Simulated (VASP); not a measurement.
# CdH2O2 (P1) in VASP: single point with PBE

Aim: the single point of CdH2O2 with PBE.

Everything below comes from runs of VASP 6.6.1. Logs are shortened: lines on timing, memory, paths and dates and some standing lists are left out, and cuts for length are marked.

## Step 1: The structure

The typed cell holds 10 atoms: a = 3.462 Å, b = 5.760 Å, c = 6.162 Å, α = 62.69°, β = 74.53°, γ = 91.59°.

The cell was built by a generator and needn't be a form met in nature.

## Step 2: Single point, PBE

INCAR

```
SYSTEM = CdH2O2
  ALGO = Fast
  EDIFF = 1E-6
  ENCUT = 520
  GGA = PE
  ISIF = 2
  ISMEAR = -1
  LASPH = .TRUE.
  LCHARG = .FALSE.
  LREAL = .FALSE.
  LWAVE = .FALSE.
  NBANDS = 37
  NELM = 100
  PREC = Accurate
  SIGMA = 0.1
```

KPOINTS

```
Automatic mesh
0
Gamma
  6 4 4
  0.5 0.5 0.5
```

POSCAR

```
CdH2O2
1.0
   -0.0938920000     -0.0026200000      3.4607860000
    5.7600960000     -0.0025350000     -0.0034280000
    2.8308150000      5.1950230000      1.7246830000
Cd H O
2 4 4
Direct
    0.8500140000      0.8510910000      0.3071580000
    0.1497860000      0.1579670000      0.6948790000
    0.1681880000      0.6800770000      0.6699150000
    0.8435710000      0.3546340000      0.3253580000
    0.8346160000      0.5052720000      0.9920620000
    0.2482940000      0.6781200000      0.9920760000
    0.4802260000      0.1105660000      0.0095070000
    0.2191000000      0.5930360000      0.5638960000
    0.7671490000      0.1568280000      0.4420160000
    0.9386080000      0.6793010000      0.0095800000
```

Potentials or basis: VASP PAW PBE potentials, release 64 (Cd, H, O).

On the command line:

```
cat potpaw_PBE.64/Cd/POTCAR potpaw_PBE.64/H/POTCAR potpaw_PBE.64/O/POTCAR > POTCAR
mpirun -np 1 vasp_std > vasp.out
```

OUTCAR:

```text
SYSTEM = CdH2O2
   EDIFF = 1E-6
   ENCUT = 520
   GGA = PE
   ISIF = 2
   ISMEAR = -1
   LASPH = .TRUE.
   LREAL = .FALSE.
   NELM = 100
   PREC = Accurate

 ion  position               nearest neighbor table
   1  0.850  0.851  0.307-   9 2.26   8 2.30   8 2.32   7 2.35  10 2.41   7 2.47   2 3.18
   2  0.150  0.158  0.695-   8 2.24   9 2.29   9 2.30   7 2.42  10 2.47   7 2.51   1 3.18
   3  0.168  0.680  0.670-   8 0.98
   4  0.844  0.355  0.325-   9 1.01
   5  0.835  0.505  0.992-  10 1.12
   6  0.248  0.678  0.992-  10 1.05
   7  0.480  0.111  0.010-   1 2.35   2 2.42   1 2.47   2 2.51
   8  0.219  0.593  0.564-   3 0.98   2 2.24   1 2.30   1 2.32
   9  0.767  0.157  0.442-   4 1.01   1 2.26   2 2.29   2 2.30
  10  0.939  0.679  0.010-   6 1.05   5 1.12   1 2.41   2 2.47

  LATTYP: Found a triclinic cell.
 ALAT       =     5.7600975779
 B/A-ratio  =     1.9879445363
 C/A-ratio  =     2.2782958324
 COS(alpha) =     0.0131095276
 COS(beta)  =     0.6397596758
 COS(gamma) =     0.7675165929

  Lattice vectors:

 A1 = (  -5.7600960000,   0.0025350000,   0.0034280000)
 A2 = (  -8.7832690000,   5.1974730000,   5.1923250000)
 A3 = (  -8.4031270000,  -5.1872480000,  -8.6428270000)

Analysis of symmetry for initial positions (statically):
=====================================================================
 Subroutine PRICEL returns:
 Original cell was already a primitive cell.

 Routine SETGRP: Setting up the symmetry group for a
 triclinic supercell.

 Subroutine GETGRP returns: Found  1 space group operations
 (whereof  1 operations were pure point group operations)
 out of a pool of  2 trial point group operations.

The static configuration has the point symmetry C_1 .

Analysis of symmetry for dynamics (positions and initial velocities):
=====================================================================
 Subroutine PRICEL returns:
 Original cell was already a primitive cell.

 Routine SETGRP: Setting up the symmetry group for a
 triclinic supercell.

 Subroutine GETGRP returns: Found  1 space group operations
 (whereof  1 operations were pure point group operations)
 out of a pool of  2 trial point group operations.

The dynamic configuration has the point symmetry C_1 .

 Subroutine INISYM returns: Found  1 space group operations
 (whereof  1 operations are pure point group operations),
 and found     1 'primitive' translations

----------------------------------------------------------------------------------------

                                     Primitive cell

  volume of cell :     103.6096

  direct lattice vectors                    reciprocal lattice vectors
    -0.093892000 -0.002620000  3.460786000     0.000129684 -0.095976081  0.288882560
     5.760096000 -0.002535000 -0.003428000     0.173568675 -0.096118300  0.004636195
     2.830815000  5.195023000  1.724683000     0.000084761  0.192396623  0.000147954

  length of vectors
     3.462060414  5.760097578  6.162492108     0.304408539  0.198459837  0.192396699

  position of ions in fractional coordinates (direct lattice)
     0.850014000  0.851091000  0.307158000
     0.149786000  0.157967000  0.694879000
     0.168188000  0.680077000  0.669915000
     0.843571000  0.354634000  0.325358000
     0.834616000  0.505272000  0.992062000
     0.248294000  0.678120000  0.992076000
     0.480226000  0.110566000  0.009507000
     0.219100000  0.593036000  0.563896000
     0.767149000  0.156828000  0.442016000
     0.938608000  0.679301000  0.009580000

  ion indices of the primitive-cell ions
   primitive index   ion index
                 1           1
                 2           2
                 3           3
                 4           4
                 5           5
                 6           6
                 7           7
                 8           8
                 9           9
                10          10

----------------------------------------------------------------------------------------

 KPOINTS: Automatic mesh

Automatic generation of k-mesh.
 Grid dimensions read from file:
 generate k-points for:    6    4    4

 Generating k-lattice:

  Cartesian coordinates                     Fractional coordinates (reciprocal lattice)
     0.000021614 -0.015996014  0.048147093     0.166666667  0.000000000  0.000000000
     0.043392169 -0.024029575  0.001159049     0.000000000  0.250000000  0.000000000
     0.000021190  0.048099156  0.000036989     0.000000000 -0.000000000  0.250000000

  Length of vectors
     0.050734756  0.049614959  0.048099175

  Shift w.r.t. Gamma in fractional coordinates (k-lattice)
     0.500000000  0.500000000  0.500000000

 Subroutine IBZKPT returns following result:
 ===========================================

 Found     48 irreducible k-points:

 Following reciprocal coordinates:
            Coordinates               Weight
  0.083333  0.125000  0.125000      2.000000
  0.250000  0.125000  0.125000      2.000000
  0.416667  0.125000  0.125000      2.000000
 -0.416667  0.125000  0.125000      2.000000
 -0.250000  0.125000  0.125000      2.000000
 -0.083333  0.125000  0.125000      2.000000
[... 16 lines left out ...]
 -0.250000 -0.125000  0.125000      2.000000
 -0.083333 -0.125000  0.125000      2.000000
 [... further k-points ...]
   k-points           NKPTS =     48   k-points in BZ     NKDIM =     48   number of bands    NBANDS=     37
   number of dos      NEDOS =    301   number of ions     NIONS =     10
   total plane-waves  NPLWV =  64512
   dimension x,y,z NGX =    28 NGY =   48 NGZ =   48
   dimension x,y,z NGXF=    56 NGYF=   96 NGZF=   96
   ions per type =               2   4   4
   NGX,Y,Z   is equivalent  to a cutoff of  13.45, 13.85, 12.95 a.u.
   NGXF,Y,Z  is equivalent  to a cutoff of  26.89, 27.71, 25.90 a.u.
 SYSTEM =  CdH2O2
   PREC   = accura    normal or accurate (medium, high low for compatibility)
   ISTART =      0    job   : 0-new  1-cont  2-samecut
   ICHARG =      2    charge: 1-file 2-atom 10-const
   ISPIN  =      1    spin polarized calculation?
   LNONCOLLINEAR =      F non collinear calculations
   LSORBIT =      F    spin-orbit coupling
   LASPH  =      T    aspherical Exc in radial PAW
   ENCUT  =  520.0 eV  38.22 Ry    6.18 a.u.   6.44 10.71 11.46*2*pi/ulx,y,z
   NELM   =    100;   NELMIN=  2; NELMDL= -5     # of ELM steps
   EDIFF  = 0.1E-05   stopping-criterion for ELM
   LREAL  =      F    real-space projection
   EDIFFG = 0.1E-04   stopping-criterion for IOM
   NSW    =      0    number of steps for IOM
   IBRION =     -1    ionic relax: 0-MD 1-quasi-New 2-CG
   NFREE  =      0    steps in history (QN), initial steepest desc. (CG)
   ISIF   =      2    stress and relaxation
   ISYM   =      2    0-nonsym 1-usesym 2-fastsym
   POTIM  = 0.5000    time-step for ionic-motion
   TEBEG  =    0.0;   TEEND  =   0.0 temperature during run
   PSTRESS=    0.0 pullay stress
   NELECT =      52.0000    total number of electrons
   NUPDOWN=      -1.0000    fix difference up-down
   EMIN   =  10.00;   EMAX   =-10.00  energy-range for DOS
   EFERMI =   0.00;   METHOD = LEGACY
   ISMEAR =    -1;   SIGMA  =   0.10  broadening in eV -4-tet -1-fermi 0-gaus
   EFERMI_NEDOS =   21; number of points for ismear=-14 and -15
   IALGO  =     68    algorithm
   IMIX   =      4    mixing-type and parameters
     AMIX     =   0.40;   BMIX     =  1.00
     AMIX_MAG =   1.60;   BMIX_MAG =  1.00
  volume/ion in A,a.u.               =      10.36        69.92
  Fermi-wavevector in a.u.,A,eV,Ry     =   1.300996  2.458526 23.029091  1.692590
  Thomas-Fermi vector in A             =   2.432158
   LORBIT       =      0    0 simple, 1 ext, 2 COOP (PROOUT), +10 PAW based schemes
   GGA     = PE    functional components
   LHFCALC =     F    Hartree Fock is set to
   AEXX    =    0.0000 exact exchange contribution
   IVDW    =     0    specifies the selected vdW correction
   LEPSILON=     F    determine dielectric tensor
   LRPA    =     F    only Hartree local field effects (RPA)
 non-spin polarized calculation
 RMM-DIIS sequential band-by-band and
  energy-cutoff  :      520.00
  volume of cell :      103.61
 maximum number of plane-waves:      2817
 NGX is ok and might be reduce to    28
   NGX = 13   NGY = 21   NGZ = 23

 number of electron      52.0000003 magnetization

 Free energy of the ion-electron system (eV)
  ---------------------------------------------------
  ext. energy  EPLUGINS =         0.00000000
  ---------------------------------------------------
  free energy    TOTEN  =       -42.75167719 eV

  energy without entropy =      -42.74784910  energy(sigma->0) =      -42.74976314

 E-fermi :   1.4149     XC(G=0):  -9.7799

 val. band max:        0.8775677588   @ k =  -0.0833  -0.1250   0.3750
 cond. band min:       1.7039748913   @ k =   0.0833   0.1250   0.1250
 fundamental gap:      0.8264071325
 Fermi energy:         1.4148502743

 k-point     1 :       0.0833    0.1250    0.1250
  band No.  band energies     occupation
      1     -20.8028      2.00000
      2     -18.4428      2.00000
      3     -18.1213      2.00000
      4     -14.4236      2.00000
      5      -8.3557      2.00000
      6      -7.2679      2.00000
[... 29 lines left out ...]
     36      11.5661      0.00000
     37      12.8235      0.00000

 k-point     2 :       0.2500    0.1250    0.1250
  band No.  band energies     occupation
      1     -20.7399      2.00000
      2     -18.4001      2.00000
      3     -18.0974      2.00000
      4     -14.3845      2.00000
      5      -8.5633      2.00000
      6      -7.1427      2.00000
[... 29 lines left out ...]
     36      10.4498      0.00000
     37      11.6989      0.00000
[... 838 lines left out ...]
     36      11.0966      0.00000
     37      11.2211      0.00000

 k-point    24 :      -0.0833   -0.1250    0.1250
  band No.  band energies     occupation
      1     -20.7969      2.00000
      2     -18.4552      2.00000
      3     -18.1184      2.00000
      4     -14.4311      2.00000
      5      -8.3774      2.00000
      6      -7.2080      2.00000
[... 29 lines left out ...]
     36      11.7849      0.00000
     37      12.7035      0.00000

 [... further k-points ...]
[... 5 lines left out ...]
  --------------------------------------------------------------------------------------
  -------------------------------------------------------------------------------------
  Total       -1.2761507      3.7114046     -4.2575277      0.3243310      0.1831023     -2.4875971
  in kB      -19.7338831     57.3916711    -65.8367007      5.0153249      2.8314206    -38.4672036
  external PRESSURE =      -9.3929709 kB  Pullay stress =       0.0000000 kB

 VOLUME and BASIS-vectors are now :
 -----------------------------------------------------------------------------
  energy-cutoff  :      520.00
  volume of cell :      103.61
      direct lattice vectors                 reciprocal lattice vectors
    -0.093892000 -0.002620000  3.460786000     0.000129684 -0.095976081  0.288882560
     5.760096000 -0.002535000 -0.003428000     0.173568675 -0.096118300  0.004636195
     2.830815000  5.195023000  1.724683000     0.000084761  0.192396623  0.000147954

 POSITION                                       TOTAL-FORCE (eV/Angst)
 -----------------------------------------------------------------------------------
      5.69206      1.59131      3.46855         0.976998     -0.948272     -0.094681
      2.86292      3.60912      1.71628         0.806184      1.094115     -0.100723
      5.79792      3.47806      1.73512        -0.411667      0.152890      0.013591
      2.88455      1.68713      3.47934        -1.387494      0.554731     -0.143388
      5.64040      5.15032      4.59769         2.258485      0.329392      1.027837
      6.69111      5.15149      2.56798         0.029301      0.237986     -2.143473
      0.61869      0.04785      1.67798        -0.593684     -0.191641      0.039072
      4.99166      2.92738      1.72877         0.691854     -0.681529      0.003086
      2.08258      2.29388      3.41674         1.462161      0.065937      0.180606
      3.85183      0.04559      3.26252        -3.832138     -0.613610      1.218072
 -----------------------------------------------------------------------------------
    total drift:                                0.000363     -0.000369     -0.000533

  FREE ENERGIE OF THE ION-ELECTRON SYSTEM (eV)
  ---------------------------------------------------
  free  energy   TOTEN  =       -42.7516771886 eV

  energy  without entropy=      -42.7478491002  energy(sigma->0) =      -42.74976314
```

Run time: 3.2 min. Hardware: 1 thread of Intel Xeon Platinum 8488C (Sapphire Rapids), shared host; peak memory 0.33 GiB.

What came out:

- Free energy: -42.7517 eV
- Pressure: -0.9 GPa
- Largest force: 4.068 eV/Å
- Band gap on the k mesh: 0.83 eV, indirect (least direct gap 0.89 eV)

Forces on the atoms (eV/Å):
```
Cd   0.977 -0.948 -0.095
Cd   0.806  1.094 -0.101
H   -0.412  0.153  0.014
H   -1.387  0.555 -0.143
H    2.258  0.329  1.028
H    0.029  0.238 -2.143
O   -0.594 -0.192  0.039
O    0.692 -0.682  0.003
O    1.462  0.066  0.181
O   -3.832 -0.614  1.218
```

Stress tensor (GPa, compression positive):
```
-1.97  0.50 -3.85
 0.50  5.74  0.28
-3.85  0.28 -6.58
```

Levels at points of the mesh, in eV from the valence-band top:
```csv
k point,band 24,band 25,band 26,band 27,band 28,band 29
"(0.08, 0.12, 0.12)",-0.75,-0.53,-0.07,0.83,3.87,4.78
```

Caveat: forces of over 1 eV/Å show positions far from the minimum, so gaps and moduli don't describe the material at rest. A k mesh can miss the band edges.
